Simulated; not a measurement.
ZrSe2 (CdI2-type start) from one functional to the next

The compound was started in one structure type and brought to zero pressure at each level (plane-wave PAW code unnamed, Gaussian smearing of 0.05 eV, scalar-relativistic unless SOC, spin–orbit coupling, is named).

Whether the compound forms in this structure isn't claimed.

The cell at PBE (neighbours within 15 % of each site's shortest distance, so a longer bond may be listed from one end only): Symmetry: P-3m1, No. 164, trigonal system. The conventional cell has a = 3.799 Å, b = 3.799 Å, c = 6.821 Å, α = 90.00°, β = 90.00°, γ = 120.00°. Around Zr (site symmetry -3m) lie 6 Se at 2.70 Å. Se (site symmetry 3m) is surrounded by 3 Zr at 2.70 Å.

```tsv
level	cutoff (eV)	k-mesh	final group	a (Å)	c (Å)	V (Å³/atom)	gap (eV)	B0 (GPa)	E_f (eV/atom)
PBE¶	420	10×10×6	P-3m1	3.799	6.821	28.42	0.41	–	-1.36
r²SCAN¶	500	10×10×6	P-3m1	3.809	6.397	26.79	0.76	–	-1.58
```

Volumes against PBE: r²SCAN −5.7 %. r²SCAN widens the gap by 0.35 eV over PBE, as meta-GGAs in the generalised Kohn–Sham scheme often do. The formation energy spans 0.22 eV/atom over the functionals (r²SCAN lowest, PBE highest); the spread holds the functional's effect on the elements as well as on the compound.

¶ A cell of separate layers, chains or molecules: without a dispersion correction their spacing is ill-determined, and with it the volume and the energy against dense forms. The PAW datasets were made for PBE. The gaps are differences of one-electron levels. Semilocal functionals put them too low, often by a third to a half, so a small gap or a slight overlap here can be a sizeable gap in the solid. E_f is the formation energy from the elements run alike, at 0 K, without zero-point energy or dispersion between the molecules, chains or layers of the solid elements; it is good to about 0.01 eV/atom as a calculation.

All runs used the PAW datasets of the set soft_2.

Wall-clock times with 3 atoms in the input: r2SCAN single point, 9.4 s on 4 threads of AMD EPYC 9R45 (Zen 5); PBE single point, 37 s on 2 threads of Arm Neoverse V1. Launch command of the longer: `dft run input.yaml --threads 2 --pin off --max-ram 2662MiB --backend cpu --events-out ev --progress --plain --runs-dir out`. Each time covers all that its run computed. The hosts were shared, and the program was a development build.
